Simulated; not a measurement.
# TiAs (F-43m): settings compared

Aim: see how the results for TiAs move with the level of theory and the settings. Levels: r2SCAN, r2SCAN+D3(BJ), r2SCAN+D3(BJ)-ATM. Tasks: relaxation of cell and atoms.

Program: an electronic-structure code. These are calculated values, not measurements. Logs are shortened: lines on timing, memory, paths and dates and some standing lists are left out, and cuts for length are marked.

### 1 The structure

Symmetry: F-43m, No. 216, cubic system. The conventional cell has a = 5.763 Å, b = 5.763 Å, c = 5.763 Å, α = 90.00°, β = 90.00°, γ = 90.00°. Ti (site symmetry -43m) is surrounded by 4 As at 2.50 Å. As (site symmetry -43m) has 4 Ti at 2.50 Å as nearest neighbours.

The cell was built by a generator and needn't be a form met in nature.

### 2 Relaxation of cell and atoms, r2SCAN

Input file input.yaml:

```yaml
crystal:
  lattice:
    - [0.0, 2.88157, 2.88157]
    - [2.88157, 0.0, 2.88157]
    - [2.88157, 2.88157, 0.0]
  atoms:
    - { symbol: Ti, position: [0.0, 0.0, 0.0] }
    - { symbol: As, position: [0.75, 0.75, 0.75] }
hamiltonian:
  xc: r2scan
  pseudopotentials: { kind: paw }
kpoints:
  mp_grid: { grid: [8, 8, 8] }
scf:
  occupations: { method: fermi_dirac, width: 0.05 }
output:
  forces: true
  stress: true
  eigenvalues: true
relax:
  f_tol: 0.01
  max_steps: 40
  cell: { stress_tol: 0.05 }
```

Potentials or basis: built-in PAW.

Command:

```
dft run input.yaml --threads 2 --pin off --max-ram 5632MiB --backend cpu --events-out ev --progress --plain --runs-dir out
```

The program printed:

```text
Warning: RAYON_NUM_THREADS=2 ignored (pool sized by the plan → 2); use --threads N
Engine: dft, aarch64-unknown-linux-gnu
Pseudopotentials: kind: paw
Pseudopotential: Ti, paw, valence charge 12, recommended cutoff 500 eV (meta_gga), Ti.paw
Pseudopotential: As, paw, valence charge 15, recommended cutoff 500 eV (meta_gga), As.paw
Functional definition: r2SCAN
  parameter k0 = 0.174
  parameter k1 = 0.065
  parameter a1 = 4.9479
  exchange = r2scan_x(k0 = k0, k1 = k1, a1 = a1)
  correlation = r2scan_c
Crystal: 2 atoms, lattice volume = 47.854 Å³
Basis set: ecut = 500 eV, 1243 PW (Γ), exchange–correlation on 120×120×120 points (64 copies of the dense FFT grid, shifted against one another)
Bands: 18, of which v1, the nominal top of the filled ones, is band 14 counted from 1 (13 counted from 0)
Symmetry: 24 space group operations
Space group: F-43m (ITA 216), of the structure as read, at distance tolerance 3.6e-5 Å
k-points: 29 of 512 (time reversal used)
Non-local potential: Ti, projectors of the file, l = 0: 3, l = 1: 2, l = 2: 3, l = 3: 1
Non-local potential: As, projectors of the file, l = 0: 2, l = 1: 2, l = 2: 3, l = 3: 1
PAW form: soft (Blöchl's): semilocal exchange-correlation on the pseudo side does not see the compensation charge
PAW frozen core: Ti, regenerated for the run's functional (the file was generated under x = pbe(κ = 0.804, μ = 0.2195149727645171), c = pbe(β = 0.06672455060314922))
PAW frozen core: As, regenerated for the run's functional (the file was generated under x = pbe(κ = 0.804, μ = 0.2195149727645171), c = pbe(β = 0.06672455060314922))
PAW one-centre angular grid: Ti, 590 points (default); XC on 160 Gauss nodes
PAW one-centre angular grid: As, 590 points (default); XC on 160 Gauss nodes
Initial density: superposition of atomic densities (neutral atoms: chi_scale 0, normalization atom), corrected by the library's trained network
Initial wavefunctions: pseudopotential atomic-orbital guess
Functional: x = r2scan, c = r2scan; τ floored in thin density (d = 2e-4 eV/Å³)
SCF iter   1: F=—  HF=-7369.864074 eV  |F-HF|=—  |Δ(HF+E_count)|=         —  Δρ=1.89e-2  dr2=2.55e-1  dr2_τ=2.02e-2  ethr=1.77e-3  ⟨swp⟩=5.5  Hψ=2274  notcnv=0
preconditioner: auto → Kerker (q_TF=auto, 2.480 Å⁻¹)  [metal: Δε(μ)=0.071 eV  Ē_g=6.401 eV  σ=0.050 eV  W_gap=0.33  n_scr=14 (ndim 8)  ℏωp=16.1 eV  f_vac=0.010  D(μ)=1.89/eV (n_scr^D=14)]
SCF iter   2: F=—  HF=-7369.847005 eV  |F-HF|=—  |Δ(HF+E_count)|=   1.71e-2  Δρ=5.64e-3  dr2=6.14e-3  dr2_τ=4.82e-3  ethr=9.44e-4  ⟨swp⟩=3.0  Hψ=1138  notcnv=0
SCF iter   3: F=—  HF=-7369.849723 eV  |F-HF|=—  |Δ(HF+E_count)|=   2.72e-3  Δρ=3.35e-3  dr2=2.63e-3  dr2_τ=2.68e-4  ethr=2.28e-5  ⟨swp⟩=2.3  Hψ=1025  notcnv=0
SCF iter   4: F=—  HF=-7369.851865 eV  |F-HF|=—  |Δ(HF+E_count)|=   2.14e-3  Δρ=5.75e-4  dr2=8.42e-5  dr2_τ=6.67e-6  ethr=9.75e-6  ⟨swp⟩=2.3  Hψ=924  notcnv=0
SCF iter   5: F=—  HF=-7369.851853 eV  |F-HF|=—  |Δ(HF+E_count)|=   1.22e-5  Δρ=1.98e-4  dr2=1.28e-5  dr2_τ=1.11e-6  ethr=3.12e-7  ⟨swp⟩=2.0  Hψ=875  notcnv=0
SCF iter   6: F=—  HF=-7369.851874 eV  |F-HF|=—  |Δ(HF+E_count)|=   2.12e-5  Δρ=8.00e-5  dr2=4.63e-6  dr2_τ=1.56e-7  ethr=4.75e-8  ⟨swp⟩=2.0  Hψ=647  notcnv=0
SCF iter   7: F=—  HF=-7369.851875 eV  |F-HF|=—  |Δ(HF+E_count)|=   1.64e-6  Δρ=1.99e-5  dr2=2.66e-7  dr2_τ=5.49e-9  ethr=1.72e-8  ⟨swp⟩=2.0  Hψ=633  notcnv=0
[... 37 lines left out ...]
SCF 4 converged in 7 iterations: F = -7369.853993 eV  dr2 = 2.43e-12
relax step   4: F+E_penalty+E_count = -7369.85399307 eV  Δ(F+E_penalty+E_count) = +1.678e-4 eV  max|allowed force component| = 1.165e-16 eV/Å  Δτ_max = 0.0000 Å  P = -0.004 GPa  Ω = 47.219 Å³  stress off target by 4.43e-3 GPa  SCF on the basis re-selected at this cell (its energy is not comparable with the rows above)  (7 SCF iters)
basis re-selected at this cell: Δ(F+E_penalty+E_count) = +1.678e-4 eV, ΔP = -0.002 GPa vs the last step (what re-selecting the basis moved, of the pressure what is left beyond the Pulay correction that the steps carried, after the strain that the cell walked since its last selection, with what the two solves' SCF thresholds leave and, on support functions, any second-order correction that the steps lacked; it is no measure of the basis error at this ecutwfc). This SCF's stress stands 4.43e-3 GPa from its target on what of the cell is left free (relax.cell.stress_tol is 5.00e-2 GPa) and its largest allowed force component is 1.16e-16 eV/Å (relax.f_tol is 1.00e-2 eV/Å): within both
SCF converged after 7 iterations
Free energy (F): -7369.853993 eV
Harris-Foulkes:  -7369.853993 eV  (|F-HF|=2.73e-12)
Internal energy: -7369.839458 eV  (E = F + TS)
E sigma→0 (E₀):  -7369.846725 eV
Entropy (-TS):   -0.014536 eV (-7.268 meV/atom)
Fermi energy:    9.042308 eV
--- Per-component energies (eV) ---
  E_band       = -487.693570
  E_kinetic    = 375.220539
  E_local      = -3011.445481  (includes V_loc(G=0)·N_el)
  E_nonlocal   = -662.077644
  E_hartree    = 1486.939457
  E_xc         = -167.108051
  E_vxc        = -216.920031  (∫ρ·V_xc dr)
  E_paw        = -2904.386701  (= ΣΔE_a)
  E_vpaw       = 40.185047  (= ΣTr[D̂ρ^β])
  E_aug_tail   = 0.000091  (compensation charges beyond the density's cutoff)
  E_vtau       = 13.464952  (kinetic-family band-sum trace: ∫τ·v_τ [+ j·A + Jᵃ·Aᵃ] dr)
  E_ewald      = -2485.270802
  E_core_change = -1.710865  (= ΣΔE_core)
  E_smearing   = -0.014536  (= −TS)
  E_closure    = 0.000000  (closes the sum)
  Σ components = -7369.853993   (vs F -7369.853993, Δ=0.00e0)
--- Forces (eV/Å), atoms counted from 1 ---
  atom   1  Ti     0.00000000     0.00000000     0.00000000
  atom   2  As    -0.00000000    -0.00000000    -0.00000000
  max |Σ_I F_I| component: 2.30e-16 eV/Å
--- Stress (GPa, compression-positive) ---
       -0.004426      -0.000000      -0.000000
       -0.000000      -0.004426       0.000000
       -0.000000       0.000000      -0.004426
  P = ⅓ Tr σ = -0.0044 GPa (-0.044 kbar)
--- Band table (eV; the first three rows and the last of 29) ---
  k-point 0: bands = ["-51.0949", "-26.8485", "-26.8485", "-26.8485", "-26.7472", "-26.7472", "-26.2021", "-26.2021", "-26.2021", "-3.1518", "6.1703", "6.1703", "6.1703", "9.5513", "9.5513", "12.3534", "13.6935", "13.6935"]
  k-point 1: bands = ["-51.0947", "-26.8460", "-26.8460", "-26.8383", "-26.7473", "-26.7473", "-26.2170", "-26.2052", "-26.2052", "-3.0265", "5.8851", "6.2246", "6.2246", "9.5084", "9.5084", "12.2891", "13.4597", "13.4597"]
  k-point 2: bands = ["-51.0941", "-26.8399", "-26.8399", "-26.8116", "-26.7474", "-26.7474", "-26.2554", "-26.2128", "-26.2128", "-2.7024", "5.2869", "6.3450", "6.3450", "9.4808", "9.4808", "11.2002", "12.8923", "12.8923"]
  k-point 28: bands = ["-51.0926", "-26.8158", "-26.8107", "-26.7602", "-26.7496", "-26.7490", "-26.3147", "-26.2528", "-26.2494", "-1.8498", "5.3028", "5.7081", "6.7384", "8.3715", "9.3146", "10.0767", "10.3948", "11.3234"]
--- Relaxed structure (3 steps of the walk, 3 accepted, 1 SCFs on fresh bases) ---
  F+E_penalty+E_count = -7369.85399307 eV   max|allowed force component| = 1.165e-16 eV/Å   (the final SCF, on the basis selected at the relaxed cell)
  cell:  # Å, volume = 47.2189 Å³
    - [1.6432574806088276e-33, 2.8687675637487726, 2.8687675637487726]
    - [2.8687675637487726, 5.4775249353627595e-34, 2.8687675637487726]
    - [2.8687675637487726, 2.8687675637487726, 3.439376122204523e-33]
  atoms:
    - { symbol: Ti, position: [4.56713572345843e-34, -1.0025419880762403e-34, -8.911484338455475e-34] }
    - { symbol: As, position: [0.75, 0.75, 0.75] }
```

It took 15 s on 2 threads of Arm Neoverse V1, shared host; peak memory 0.47 GiB.

What came out:

- Free energy: -7369.8540 eV
- Relaxed volume: 23.61 Å³/atom
- Relaxed cell: a = 4.057 Å, b = 4.057 Å, c = 4.057 Å, α = 60.00°, β = 60.00°, γ = 60.00°
- Space group after relaxing (to 0.05 Å): F-43m (No. 216)
- Energy gained by relaxing: 1.1 meV/atom
- Ionic steps: 4
- Pressure after relaxing: 0.0 GPa
- Band gap on the k mesh: none (metal or under the smearing width)

Step by step:
```csv
step,energy change (eV),largest force (eV/Å),volume (Å³)
1,0.0000,0.0000,47.85
2,-0.0023,0.0000,47.15
3,-0.0023,0.0000,47.22
4,-0.0021,0.0000,47.22
```

Final structure:
```xyz
2
Lattice="0.0000 2.8688 2.8688 2.8688 0.0000 2.8688 2.8688 2.8688 0.0000" Properties=species:S:1:pos:R:3 pbc="T T T"
Ti    0.0000    0.0000    0.0000
As    4.3032    4.3032    4.3032
```

Caveat: the plane-wave basis is chosen anew once the cell has moved, so the energies of steps on either side of that aren't comparable; the PAW data sets come from PBE, with cores solved anew for the run's functional, which leaves a small shift of forces and pressure.

### 3 Relaxation of cell and atoms, r2SCAN+D3(BJ)

Edit input.yaml of step 2 so:

```diff
@@ -11,2 +11,3 @@
   pseudopotentials: { kind: paw }
+  dispersion: d3bj
 kpoints:
@@ -19,2 +20,6 @@
   eigenvalues: true
+  write_density: true
+  write_potential: true
+  elf: true
+  volumetric_format: npy
 relax:
```

Potentials or basis: built-in PAW.

Command:

```
dft run input.yaml --threads 2 --pin off --max-ram 5632MiB --backend cpu --events-out ev --progress --plain --runs-dir out
```

Wall time 17 s (2 threads of Arm Neoverse V1, shared host); peak memory 0.47 GiB.

The run converged. Its results:

```yaml
Free_energy: -7370.2444 eV
Relaxed_volume: 23.23 Å³/atom
Relaxed_cell: a = 4.035 Å, b = 4.035 Å, c = 4.035 Å, α = 60.00°, β = 60.00°, γ = 60.00°
Space_group_after_relaxing_to_0.05_Å: F-43m (No. 216)
Energy_gained_by_relaxing: 5.2 meV/atom
Ionic_steps: 4
Pressure_after_relaxing: 0.0 GPa
Band_gap_on_the_k_mesh: none (metal or under the smearing width)
```

Step by step:
| step | energy change (eV) | largest force (eV/Å) | volume (Å³) |
| --- | --- | --- | --- |
| 1 | 0.0000 | 0.0000 | 47.85 |
| 2 | -0.0107 | 0.0000 | 46.29 |
| 3 | -0.0108 | 0.0000 | 46.46 |
| 4 | -0.0104 | 0.0000 | 46.46 |

Final structure:
```
CELL_PARAMETERS angstrom
0.00000 2.85336 2.85336
2.85336 0.00000 2.85336
2.85336 2.85336 0.00000
ATOMIC_POSITIONS crystal
Ti 0.00000 0.00000 0.00000
As 0.75000 0.75000 0.75000
```

Levels at points of the mesh, in eV from the Fermi level:
```csv
k point,band 11,band 12,band 13,band 14,band 15,band 16
"(0.00, 0.00, 0.00)",-2.90,-2.90,-2.90,0.52,0.52,3.39
"(0.00, 0.00, -0.50)",-4.55,-2.59,-2.59,0.70,0.70,0.72
"(0.00, -0.50, -0.50)",-4.59,-2.18,-2.18,-0.66,1.04,1.06
```

Caveat: the plane-wave basis is chosen anew once the cell has moved, so the energies of steps on either side of that aren't comparable; pairwise dispersion overbinds metals, which lowers pressure and volume; the PAW data sets come from PBE, with cores solved anew for the run's functional, which leaves a small shift of forces and pressure; the dispersion damping was fitted for another functional or another form of the correction.

[end of part 1 of 2]
